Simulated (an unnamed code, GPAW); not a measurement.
# Ballistic transport through ethane-1,2-dithiol between two Ir chains, from relaxation to T(E)

How well does ethane-1,2-dithiol between two Ir chains conduct once its atoms have relaxed, and how much do cheaper levels lose?

Program: GPAW 26.7.0 and the unnamed code. Level of theory: unnamed-code plane waves; relaxation of the junction with the lead ends held; PAW set soft_1, in the first sound run; inputs show where later runs differ. Results are calculated unless marked as measured.

### 1. The structure

The cell holds 24 atoms: 16 Ir, 2 S, 4 H and 2 C. Its edges and angles: a = 9.333 Å, b = 9.000 Å, c = 41.707 Å, α = 90.0°, β = 90.0°, γ = 90.0°. Regions: left lead, 8 atoms (8 Ir); channel, 8 atoms (2 S, 4 H and 2 C); right lead, 8 atoms (8 Ir). Vacuum lies along a and b. The structure is stacked along c, and the current runs across the ab planes.

### 2. Relaxing the atoms

Transmission follows bond lengths closely, so the atoms between the held lead ends are relaxed first, from a slightly shaken start that lets symmetry break.

The input, input.yaml:

```yaml
crystal:
  lattice:
    - [9.3330271428, 0.0, 0.0]
    - [0.0, 9.0, 0.0]
    - [0.0, 0.0, 41.7073722623]
  atoms:
    - { symbol: Ir, position: [0.5, 0.5, 0.0275730629] }
    - { symbol: Ir, position: [0.5, 0.5, 0.0827191888] }
    - { symbol: Ir, position: [0.5, 0.5, 0.1378653146] }
    - { symbol: Ir, position: [0.5, 0.5, 0.1930114405] }
    - { symbol: Ir, position: [0.5, 0.5, 0.2481575664] }
    - { symbol: Ir, position: [0.5, 0.5, 0.3033036922] }
    - { symbol: Ir, position: [0.5043418303, 0.5011436353, 0.3576132824] }
    - { symbol: Ir, position: [0.499398633, 0.4988684513, 0.413432177] }
    - { symbol: S, position: [0.3763966412, 0.4041455785, 0.4604615004] }
    - { symbol: H, position: [0.6481483501, 0.5128594489, 0.4863456339] }
    - { symbol: H, position: [0.4102270892, 0.6315686734, 0.4906545741] }
    - { symbol: C, position: [0.4240845087, 0.5129044996, 0.4951036236] }
    - { symbol: C, position: [0.5744187816, 0.4853603412, 0.5039617927] }
    - { symbol: H, position: [0.5934489011, 0.3602252522, 0.5114066164] }
    - { symbol: H, position: [0.3491006279, 0.4910328564, 0.5137813143] }
    - { symbol: S, position: [0.6187893844, 0.5870250225, 0.5400592431] }
    - { symbol: Ir, position: [0.5063125488, 0.5019060802, 0.5873476832] }
    - { symbol: Ir, position: [0.4971785722, 0.4982279424, 0.6413106947] }
    - { symbol: Ir, position: [0.5, 0.5, 0.6966963078] }
    - { symbol: Ir, position: [0.5, 0.5, 0.7518424336] }
    - { symbol: Ir, position: [0.5, 0.5, 0.8069885595] }
    - { symbol: Ir, position: [0.5, 0.5, 0.8621346854] }
    - { symbol: Ir, position: [0.5, 0.5, 0.9172808112] }
    - { symbol: Ir, position: [0.5, 0.5, 0.9724269371] }
kpoints:
  mp_grid: { grid: [1, 1, 2] }
hamiltonian:
  xc: pbe
  pseudopotentials: { kind: paw, paw: { folder: soft_1 } }
scf:
  occupations: { method: fermi_dirac, width: 0.1 }
relax:
  f_tol: 0.03
  max_steps: 80
  constraints: [{ sites: [0, 1, 2, 3, 4, 5, 18, 19, 20, 21, 22, 23] }]
```

On the command line:

```sh
$ dft run input.yaml --threads 4 --pin off --max-ram 8192MiB --backend cpu --events-out ev --progress --plain --runs-dir out
```

Numbers of over 12 decimals in the logs are rounded to 6 here.

Log:

```text
Engine: dft, x86_64-unknown-linux-gnu
Pseudopotentials: kind: paw
Pseudopotential: Ir, paw, valence charge 17, recommended cutoff 420 eV (normal), soft_1/Ir.paw
Pseudopotential: S, paw, valence charge 6, recommended cutoff 420 eV (normal), soft_1/S.paw
Pseudopotential: H, paw, valence charge 1, recommended cutoff 420 eV (normal), soft_1/H.paw
Pseudopotential: C, paw, valence charge 4, recommended cutoff 420 eV (normal), soft_1/C.paw
Functional definition: PBE
  parameter kappa = 0.804
  parameter beta = 0.066725
  exchange = pbe_x(kappa = kappa, mu = beta*pi^2/3)
  correlation = pbe_c(beta = beta)
Crystal: 24 atoms, lattice volume = 3503.304 Å³
Basis set: ecut = 420 eV, 68511 PW (Γ), exchange–correlation on 128×128×576 points (8 copies of the dense FFT grid, shifted against one another)
Bands: 178, of which v1, the nominal top of the filled ones, is band 148 counted from 1 (147 counted from 0)
Symmetry: 1 space group operations
Space group: P1 (ITA 1), of the structure as read, at distance tolerance 1.5e-4 Å
k-points: 2
Non-local potential: Ir, projectors of the file, l = 0: 3, l = 1: 2, l = 2: 2, l = 3: 1
Non-local potential: S, projectors of the file, l = 0: 2, l = 1: 2, l = 2: 1
Non-local potential: H, projectors of the file, l = 0: 2, l = 1: 1
Non-local potential: C, projectors of the file, l = 0: 2, l = 1: 2, l = 2: 1
PAW form: soft (Blöchl's): semilocal exchange-correlation on the pseudo side does not see the compensation charge
PAW one-centre angular grid: Ir, 590 points (default); XC on 64 Gauss nodes
PAW one-centre angular grid: S, 110 points (default); XC on 64 Gauss nodes
PAW one-centre angular grid: H, 110 points (default); XC on 64 Gauss nodes
PAW one-centre angular grid: C, 110 points (default); XC on 64 Gauss nodes
Initial density: superposition of atomic densities (neutral atoms: chi_scale 0, normalization atom)
Initial wavefunctions: pseudopotential atomic-orbital guess
Functional: x = pbe(κ = 0.804, μ = 0.219515), c = pbe(β = 0.066725)
SCF iter   1: F=—  HF=-193304.408453 eV  |F-HF|=—  |Δ(HF+E_count)|=         —  Δρ=2.58e-2  dr2=2.57e1  ethr=3.10e-3  ⟨swp⟩=7.0  Hψ=1400  notcnv=0  defer=2
preconditioner: auto → LDOS  [metal: Δε(μ)=0.045 eV  Ē_g=4.574 eV  σ=0.100 eV  W_gap=0.11  n_scr=366 (ndim 8)  ℏωp=8.1 eV  f_vac=0.744  D(μ)=47.08/eV (n_scr^D=236)  β→1.0]
SCF iter   2: F=—  HF=-193299.377024 eV  |F-HF|=—  |Δ(HF+E_count)|=    5.03e0  Δρ=1.34e-2  dr2=6.60e0  ethr=3.10e-3  ⟨swp⟩=4.0  Hψ=859  notcnv=0  defer=4
SCF iter   3: F=—  HF=-193298.283805 eV  |F-HF|=—  |Δ(HF+E_count)|=    1.09e0  Δρ=4.26e-3  dr2=8.79e-1  ethr=2.23e-3  ⟨swp⟩=2.5  Hψ=635  notcnv=0  defer=4
SCF iter   4: F=—  HF=-193298.196205 eV  |F-HF|=—  |Δ(HF+E_count)|=   8.76e-2  Δρ=1.65e-3  dr2=1.50e-1  ethr=2.97e-4  ⟨swp⟩=2.0  Hψ=598  notcnv=0  defer=4
SCF iter   5: F=—  HF=-193298.175708 eV  |F-HF|=—  |Δ(HF+E_count)|=   2.05e-2  Δρ=4.91e-4  dr2=1.91e-2  ethr=5.05e-5  ⟨swp⟩=2.5  Hψ=599  notcnv=0  defer=4
SCF iter   6: F=—  HF=-193298.177690 eV  |F-HF|=—  |Δ(HF+E_count)|=   1.98e-3  Δρ=3.38e-4  dr2=6.59e-3  ethr=6.46e-6  ⟨swp⟩=2.0  Hψ=515  notcnv=0  defer=4
SCF iter   7: F=—  HF=-193298.177133 eV  |F-HF|=—  |Δ(HF+E_count)|=   5.57e-4  Δρ=1.33e-4  dr2=1.65e-3  ethr=2.23e-6  ⟨swp⟩=2.5  Hψ=549  notcnv=0  defer=4
SCF iter   8: F=—  HF=-193298.177128 eV  |F-HF|=—  |Δ(HF+E_count)|=   4.72e-6  Δρ=6.61e-5  dr2=3.45e-4  ethr=5.56e-7  ⟨swp⟩=1.0  Hψ=354  notcnv=0  defer=4
SCF iter   9: F=—  HF=-193298.177152 eV  |F-HF|=—  |Δ(HF+E_count)|=   2.36e-5  Δρ=3.45e-5  dr2=1.02e-4  ethr=1.16e-7  ⟨swp⟩=1.0  Hψ=352  notcnv=0  defer=4
SCF iter  10: F=—  HF=-193298.177150 eV  |F-HF|=—  |Δ(HF+E_count)|=   1.44e-6  Δρ=1.83e-5  dr2=2.54e-5  ethr=3.43e-8  ⟨swp⟩=2.0  Hψ=378  notcnv=0  defer=4
SCF iter  11: F=-193298.177145 eV  HF=-193298.177150 eV  |F-HF|=4.66e-6  |Δ(HF+E_count)|=   2.96e-7  Δρ=9.31e-6  dr2=6.41e-6  ethr=7.60e-9  ⟨swp⟩=4.0  Hψ=1018  notcnv=0
smearing: bands 147 to 148 share 2.005 electrons (they would hold 2.000 with every lower band full and every higher one empty; bands counted from 0; each is filled to between 0.4925 and 0.5113 of a full level; at each k-point the levels lie within 7.5e-3 eV, against a smearing width of 0.1000 eV). The entropy term TS of this state is 1.7495 eV
SCF 1 converged in 11 iterations: F = -193298.177145 eV  dr2 = 6.41e-6
  greatest PAW one-centre occupation: 1.000 electrons in one spin orbital (limit 2), on the Ir atom at site 17 (counted from 0), in its partial waves of l = 0
relax step   1: F+E_penalty+E_count = -193298.17714512 eV  Δ(F+E_penalty+E_count) = +0.000e0 eV  max|allowed force component| = 3.482e0 eV/Å  Δτ_max = 0.0000 Å  (11 SCF iters, dr2 threshold 2.25e-5 eV, accepted)
Initial density: handed on by an earlier stage of this run
Initial wavefunctions: those handed on with the density
iter 1 solved again at ethr=3.38e-4 eV; its pass at ethr=3.10e-3 eV (dr2=1.00e0 eV) is discarded
SCF iter   1: F=—  HF=-193299.042583 eV  |F-HF|=—  |Δ(HF+E_count)|=         —  Δρ=4.45e-3  dr2=9.87e-1  ethr=3.38e-4  ⟨swp⟩=1.5  Hψ=1312  notcnv=0  defer=6
preconditioner: auto → LDOS  [metal: Δε(μ)=0.044 eV  Ē_g=4.394 eV  σ=0.100 eV  W_gap=0.11  n_scr=366 (ndim 8)  ℏωp=8.1 eV  f_vac=0.762  D(μ)=53.40/eV (n_scr^D=286)  β→1.0]
SCF iter   2: F=—  HF=-193298.990903 eV  |F-HF|=—  |Δ(HF+E_count)|=   5.17e-2  Δρ=1.78e-3  dr2=1.69e-1  ethr=3.34e-4  ⟨swp⟩=2.0  Hψ=567  notcnv=0  defer=6
SCF iter   3: F=—  HF=-193298.972582 eV  |F-HF|=—  |Δ(HF+E_count)|=   1.83e-2  Δρ=1.12e-3  dr2=6.89e-2  ethr=5.72e-5  ⟨swp⟩=2.5  Hψ=640  notcnv=0  defer=6
SCF iter   4: F=—  HF=-193298.961843 eV  |F-HF|=—  |Δ(HF+E_count)|=   1.07e-2  Δρ=3.91e-4  dr2=1.12e-2  ethr=2.33e-5  ⟨swp⟩=2.0  Hψ=444  notcnv=0  defer=6
SCF iter   5: F=—  HF=-193298.960688 eV  |F-HF|=—  |Δ(HF+E_count)|=   1.16e-3  Δρ=1.50e-4  dr2=2.10e-3  ethr=3.78e-6  ⟨swp⟩=2.0  Hψ=461  notcnv=0  defer=6
SCF iter   6: F=—  HF=-193298.960591 eV  |F-HF|=—  |Δ(HF+E_count)|=   9.67e-5  Δρ=6.47e-5  dr2=4.30e-4  ethr=7.10e-7  ⟨swp⟩=2.0  Hψ=407  notcnv=0  defer=6
SCF iter   7: F=-193298.960565 eV  HF=-193298.960581 eV  |F-HF|=1.62e-5  |Δ(HF+E_count)|=   1.07e-5  Δρ=1.90e-5  dr2=2.80e-5  ethr=3.38e-8  ⟨swp⟩=3.5  Hψ=1353  notcnv=0
smearing: bands 146 to 148 share 3.216 electrons (they would hold 4.000 with every lower band full and every higher one empty; bands counted from 0; each is filled to between 0.5163 and 0.5748 of a full level; at each k-point the levels lie within 2.4e-2 eV, against a smearing width of 0.1000 eV). The entropy term TS of this state is 1.6965 eV
SCF 2 converged in 7 iterations: F = -193298.960565 eV  dr2 = 2.80e-5
[...]
relax step  13: F+E_penalty+E_count = -193301.06911639 eV  Δ(F+E_penalty+E_count) = -1.962e-2 eV  max|allowed force component| = 7.100e-2 eV/Å  Δτ_max = 0.1994 Å  (8 SCF iters, dr2 threshold 1.16e-5 eV, accepted)
relax step  14: F+E_penalty+E_count = -193301.06641877 eV  Δ(F+E_penalty+E_count) = +2.698e-3 eV  max|allowed force component| = 8.193e-2 eV/Å  Δτ_max = 0.1999 Å  (10 SCF iters, rejected (line search))
relax step  15: F+E_penalty+E_count = -193301.07606282 eV  Δ(F+E_penalty+E_count) = -6.946e-3 eV  max|allowed force component| = 5.770e-2 eV/Å  Δτ_max = 0.0974 Å  (10 SCF iters, accepted)
relax step  16: F+E_penalty+E_count = -193301.07898804 eV  Δ(F+E_penalty+E_count) = -2.925e-3 eV  max|allowed force component| = 1.153e-1 eV/Å  Δτ_max = 0.0975 Å  (9 SCF iters, accepted)
relax step  17: F+E_penalty+E_count = -193301.07935503 eV  Δ(F+E_penalty+E_count) = -3.670e-4 eV  max|allowed force component| = 1.757e-1 eV/Å  Δτ_max = 0.0981 Å  (7 SCF iters, dr2 threshold 8.79e-6 eV, accepted)
relax step  18: F+E_penalty+E_count = -193301.08211235 eV  Δ(F+E_penalty+E_count) = -2.757e-3 eV  max|allowed force component| = 8.978e-2 eV/Å  Δτ_max = 0.0275 Å  (6 SCF iters, dr2 threshold 3.09e-5 eV, accepted)
relax step  19: F+E_penalty+E_count = -193301.08459743 eV  Δ(F+E_penalty+E_count) = -2.485e-3 eV  max|allowed force component| = 1.274e-2 eV/Å  Δτ_max = 0.0440 Å  (7 SCF iters, dr2 threshold 2.10e-6 eV, accepted)
relax step  20: F+E_penalty+E_count = -193301.08459842 eV  Δ(F+E_penalty+E_count) = -9.871e-7 eV  max|allowed force component| = 1.275e-2 eV/Å  Δτ_max = 0.0000 Å  (4 SCF iters, accepted)
relax step  21: F+E_penalty+E_count = -193301.08531654 eV  Δ(F+E_penalty+E_count) = -7.181e-4 eV  max|allowed force component| = 5.972e-2 eV/Å  Δτ_max = 0.0733 Å  (9 SCF iters, accepted)
relax step  22: F+E_penalty+E_count = -193301.08584034 eV  Δ(F+E_penalty+E_count) = -5.238e-4 eV  max|allowed force component| = 3.664e-2 eV/Å  Δτ_max = 0.0239 Å  (6 SCF iters, dr2 threshold 3.57e-6 eV, accepted)
relax step  23: F+E_penalty+E_count = -193301.08638867 eV  Δ(F+E_penalty+E_count) = -5.483e-4 eV  max|allowed force component| = 2.469e-2 eV/Å  Δτ_max = 0.0469 Å  (8 SCF iters, accepted)
relax step  24: F+E_penalty+E_count = -193301.08672810 eV  Δ(F+E_penalty+E_count) = -3.394e-4 eV  max|allowed force component| = 2.096e-2 eV/Å  Δτ_max = 0.0533 Å  (8 SCF iters, accepted)
SCF iter   1: F=—  HF=-193301.086474 eV  |F-HF|=—  |Δ(HF+E_count)|=         —  Δρ=7.38e-4  dr2=7.81e-3  ethr=2.55e-5  ⟨swp⟩=3.0  Hψ=862  notcnv=0  defer=5
preconditioner: auto → LDOS  [metal: Δε(μ)=0.038 eV  Ē_g=4.417 eV  σ=0.100 eV  W_gap=0.09  n_scr=366 (ndim 8)  ℏωp=8.1 eV  f_vac=0.763  D(μ)=49.64/eV (n_scr^D=256)  β→1.0]
SCF iter   2: F=—  HF=-193301.085594 eV  |F-HF|=—  |Δ(HF+E_count)|=   8.80e-4  Δρ=2.09e-4  dr2=1.56e-3  ethr=2.64e-6  ⟨swp⟩=3.0  Hψ=727  notcnv=0  defer=5
SCF iter   3: F=—  HF=-193301.085426 eV  |F-HF|=—  |Δ(HF+E_count)|=   1.67e-4  Δρ=8.80e-5  dr2=3.38e-4  ethr=5.28e-7  ⟨swp⟩=2.0  Hψ=654  notcnv=0  defer=5
SCF iter   4: F=—  HF=-193301.085363 eV  |F-HF|=—  |Δ(HF+E_count)|=   6.32e-5  Δρ=2.31e-5  dr2=2.27e-5  ethr=1.14e-7  ⟨swp⟩=2.0  Hψ=561  notcnv=0  defer=5
SCF iter   5: F=—  HF=-193301.086866 eV  |F-HF|=—  |Δ(HF+E_count)|=   1.50e-3  Δρ=1.00e-5  dr2=4.71e-6  ethr=7.68e-9  ⟨swp⟩=2.0  Hψ=610  notcnv=0  defer=5
SCF iter   6: F=—  HF=-193301.086867 eV  |F-HF|=—  |Δ(HF+E_count)|=   8.94e-7  Δρ=2.87e-6  dr2=5.97e-7  ethr=1.59e-9  ⟨swp⟩=2.0  Hψ=480  notcnv=0  defer=5
SCF iter   7: F=—  HF=-193301.086867 eV  |F-HF|=—  |Δ(HF+E_count)|=   1.61e-7  Δρ=1.30e-6  dr2=1.05e-7  ethr=3.38e-11  ⟨swp⟩=5.0  Hψ=1251  notcnv=0
SCF iter   8: F=-193301.086867 eV  HF=-193301.086867 eV  |F-HF|=9.87e-9  |Δ(HF+E_count)|=   1.35e-8  Δρ=5.85e-7  dr2=2.31e-8  ethr=3.38e-11  ⟨swp⟩=4.0  Hψ=1013  notcnv=0
SCF 25 converged in 8 iterations: F = -193301.086867 eV  dr2 = 2.31e-8
relax step  25: F+E_penalty+E_count = -193301.08686745 eV  Δ(F+E_penalty+E_count) = -1.393e-4 eV  max|allowed force component| = 1.768e-2 eV/Å  Δτ_max = 0.0326 Å  (8 SCF iters, accepted)
SCF converged after 8 iterations
Free energy (F): -193301.086867 eV
Harris-Foulkes:  -193301.086867 eV  (|F-HF|=9.87e-9)
Internal energy: -193299.526049 eV  (E = F + TS)
E sigma→0 (E₀):  -193300.306458 eV
Entropy (-TS):   -1.560819 eV (-65.034 meV/atom)
Fermi energy:    -3.325048 eV
--- Per-component energies (eV) ---
  E_band       = -9024.358007
  E_kinetic    = 9040.214240
  E_local      = -91025.541589  (includes V_loc(G=0)·N_el)
  E_nonlocal   = 3201.137532
  E_hartree    = 39325.030816
  E_xc         = -3922.355229
  E_vxc        = -4336.092190  (∫ρ·V_xc dr)
  E_paw        = -149677.821230  (= ΣΔE_a)
  E_vpaw       = -4554.139476  (= ΣTr[D̂ρ^β])
  E_aug_tail   = 0.001535  (compensation charges beyond the density's cutoff)
  E_ewald      = -240.192122
  E_smearing   = -1.560819  (= −TS)
  E_closure    = 0.000000  (closes the sum)
  Σ components = -193301.086867   (vs F -193301.086867, Δ=0.00e0)
--- Forces (eV/Å), atoms counted from 1 ---
  atom   1  Ir    -0.01168459     0.02525471     0.02298773
  atom   2  Ir     0.02473193    -0.05662384    -0.03693979
  atom   3  Ir    -0.02604990     0.05903571    -0.09266661
  atom   4  Ir     0.02850091    -0.06005855     0.18820192
  atom   5  Ir     0.16459176    -0.33577800     0.10633530
  atom   6  Ir    -0.21758486     0.44537376     0.18125027
  atom   7  Ir     0.00082465     0.00196214     0.00968009
  atom   8  Ir    -0.00146094     0.00238545    -0.01478415
  atom   9  S      0.00149839     0.00202314     0.00333955
  atom  10  H     -0.00855257     0.00040629    -0.00123973
  atom  11  H     -0.00745659    -0.00835178    -0.00024289
  atom  12  C      0.00016399    -0.00172743     0.00209014
  atom  13  C     -0.00069676     0.00168776    -0.00216664
  atom  14  H      0.00770850     0.00841965    -0.00046563
  atom  15  H      0.00863936    -0.00019068     0.00095239
  atom  16  S      0.00358912    -0.01154519     0.00063648
  atom  17  Ir    -0.00801903     0.01762408     0.00622587
  atom  18  Ir     0.00709735    -0.01768073    -0.00555131
  atom  19  Ir     0.19831698    -0.44669642    -0.17878547
  atom  20  Ir    -0.14770541     0.34172204    -0.10728774
  atom  21  Ir    -0.02907001     0.06092123    -0.18906236
  atom  22  Ir     0.02767621    -0.05880264     0.09347211
  atom  23  Ir    -0.02598935     0.05654353     0.03768604
  atom  24  Ir     0.01097431    -0.02598862    -0.02367073
  max |Σ_I F_I| component: 8.44e-5 eV/Å
--- Relaxed structure (25 steps of the walk, 24 accepted, 0 SCFs on fresh bases) ---
  F+E_penalty+E_count = -193301.08686745 eV   max|allowed force component| = 1.768e-2 eV/Å
  atoms:
    - { symbol: Ir, position: [0.5, 0.5, 0.027573] }
    - { symbol: Ir, position: [0.5, 0.5, 0.082719] }
    - { symbol: Ir, position: [0.5, 0.5, 0.137865] }
    - { symbol: Ir, position: [0.5, 0.5, 0.193011] }
    - { symbol: Ir, position: [0.5, 0.5, 0.248158] }
    - { symbol: Ir, position: [0.5, 0.5, 0.303304] }
    - { symbol: Ir, position: [0.555037, 0.382137, 0.350927] }
    - { symbol: Ir, position: [0.508558, 0.479650, 0.400435] }
    - { symbol: S, position: [0.542374, 0.405900, 0.449818] }
    - { symbol: H, position: [0.629674, 0.437457, 0.519621] }
    - { symbol: H, position: [0.550971, 0.639567, 0.480818] }
    - { symbol: C, position: [0.487784, 0.537758, 0.483794] }
    - { symbol: C, position: [0.515920, 0.463674, 0.516289] }
    - { symbol: H, position: [0.452569, 0.361998, 0.519293] }
    - { symbol: H, position: [0.374006, 0.563754, 0.480429] }
    - { symbol: S, position: [0.462107, 0.595797, 0.550281] }
    - { symbol: Ir, position: [0.493428, 0.520491, 0.599640] }
    - { symbol: Ir, position: [0.449487, 0.620053, 0.649075] }
    - { symbol: Ir, position: [0.5, 0.5, 0.696696] }
    - { symbol: Ir, position: [0.5, 0.5, 0.751842] }
    - { symbol: Ir, position: [0.5, 0.5, 0.806989] }
    - { symbol: Ir, position: [0.5, 0.5, 0.862135] }
    - { symbol: Ir, position: [0.5, 0.5, 0.917281] }
    - { symbol: Ir, position: [0.5, 0.5, 0.972427] }
```

It took 5.4 min on 4 threads of AMD EPYC 9R14 (Zen 4), shared host; peak memory 5.5 GiB; 21 min of CPU time.

Relaxation path (22 of 25):

```tsv
step	energy less that of the first step (eV)	largest force component (eV/Å)
1	0.0000	3.4816
2	-0.7834	1.6393
3	-1.2838	0.7888
4	-1.7267	0.5700
6	-2.2864	0.3643
7	-2.5171	0.1820
8	-2.6625	0.1497
9	-2.7617	0.1339
10	-2.8306	0.0906
11	-2.8520	0.3978
12	-2.8724	0.2071
14	-2.8893	0.0819
15	-2.8989	0.0577
16	-2.9018	0.1153
17	-2.9022	0.1757
18	-2.9050	0.0898
19	-2.9075	0.0127
20	-2.9075	0.0128
22	-2.9087	0.0366
23	-2.9092	0.0247
24	-2.9096	0.0210
25	-2.9097	0.0177
```

Relaxation step 14 was tried and not accepted.

The atoms that moved most (Å):

```tsv
atom	dx	dy	dz	length
S9	1.549	0.016	-0.444	1.611
H15	0.232	0.654	-1.391	1.555
H10	-0.172	-0.679	1.388	1.554
S16	-1.462	0.079	0.426	1.525
H11	1.314	0.072	-0.410	1.378
H14	-1.315	0.016	0.329	1.355
Ir18	-0.445	1.096	0.324	1.227
Ir7	0.473	-1.071	-0.279	1.204
```

Final coordinates:

```cif
data_structure
_symmetry_space_group_name_H-M 'P 1'
_symmetry_Int_Tables_number 1
_cell_length_a 9.3330
_cell_length_b 9.0000
_cell_length_c 41.7074
_cell_angle_alpha 90.000
_cell_angle_beta 90.000
_cell_angle_gamma 90.000
_cell_volume 3503.30
loop_
_atom_site_label
_atom_site_type_symbol
_atom_site_fract_x
_atom_site_fract_y
_atom_site_fract_z
_atom_site_occupancy
Ir1 Ir 0.50000 0.50000 0.02757 1
Ir2 Ir 0.50000 0.50000 0.08272 1
Ir3 Ir 0.50000 0.50000 0.13787 1
Ir4 Ir 0.50000 0.50000 0.19301 1
Ir5 Ir 0.50000 0.50000 0.24816 1
Ir6 Ir 0.50000 0.50000 0.30330 1
Ir7 Ir 0.55504 0.38214 0.35093 1
Ir8 Ir 0.50856 0.47965 0.40043 1
S9 S 0.54237 0.40590 0.44982 1
H10 H 0.62967 0.43746 0.51962 1
H11 H 0.55097 0.63957 0.48082 1
C12 C 0.48778 0.53776 0.48379 1
C13 C 0.51592 0.46367 0.51629 1
H14 H 0.45257 0.36200 0.51929 1
H15 H 0.37401 0.56375 0.48043 1
S16 S 0.46211 0.59580 0.55028 1
Ir17 Ir 0.49343 0.52049 0.59964 1
Ir18 Ir 0.44949 0.62005 0.64908 1
Ir19 Ir 0.50000 0.50000 0.69670 1
Ir20 Ir 0.50000 0.50000 0.75184 1
Ir21 Ir 0.50000 0.50000 0.80699 1
Ir22 Ir 0.50000 0.50000 0.86213 1
Ir23 Ir 0.50000 0.50000 0.91728 1
Ir24 Ir 0.50000 0.50000 0.97243 1
```

This step gave:

```yaml
free_energy: -193301.0869 eV
smearing_term_ts: 1.561 eV
symmetry_operations: 1
```

The relaxation lowered the energy of the cell by 2.91 eV.

(Part 1 of 4 ends here.)

[Logs are printed without paths, hosts, clocks, repeated set-up lines and the standing remarks that a program may print on its own settings, such as how far it seeks lower states.]

[Hosts, paths, dates, database ids (printed as entryN), source tags and the programs' standing remarks are cut or masked in the printed files.]
